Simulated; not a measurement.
# Structures of CaI$_{3}$: which is lowest?

Plane-wave DFT with scalar-relativistic PAW potentials, cutoff 420 eV, Γ-centred meshes chosen by cell and gap, Gaussian smearing with energies taken to zero width. Every cell was relaxed (cell and atoms) in a run of its own, within the symmetry of its start. Functional: PBE.

Relaxed structures (starts from databases or built by putting these elements on another compound's sites):
A. P6/mmm, 4 atoms in the computed cell, a = 5.934 Å, c = 6.044 Å; sites (symmetry × multiplicity) Ca 6/mmm × 1, I -6m2 × 2 + 6/mmm × 1; start: built
B. P6_3/mmc, 8 atoms in the computed cell, a = 5.859 Å, c = 10.285 Å; sites (symmetry × multiplicity) Ca -6m2 × 2, I -6m2 × 2 + 3m. × 4; start: built

Rank them by energy. Could pressure change the order?

| structure | group | E − E(lowest) (meV/atom) | V (Å³/atom) | gap on mesh (eV) |
| --- | --- | --- | --- | --- |
| A | P6/mmm | 0.0 | 46.08 | 0.00 |
| B | P6_3/mmc | 52 | 38.23 | 0.00 |

A is lowest, 52 meV/atom under B. B is denser by 7.85 Å³/atom, so pressure favours it: ΔE/ΔV, with ΔE in eV and 1 eV/Å³ = 160.2 GPa, gives about 1.1 GPa for equal enthalpy if both cells were rigid, a rough figure since the two compress differently. Other structures may lie lower than all of these, and vibrations aren't counted.

Spin-orbit coupling is left out, which matters for the bands of heavy elements. Spin polarisation was left out, and a magnetic state may lie lower.

Timing: of two timed runs behind this (PBE cell relaxation; inputs of 4 to 8 atoms), the shorter took 83 s of wall time and the longer 2.4 min, on one thread of Arm Neoverse V1. Launch command: `dft run input.yaml --threads 1 --pin off --max-ram 2560MiB --backend cpu --events-out ev --progress --plain --runs-dir out`. The hosts were shared, so the times are rough. The program was a development build.
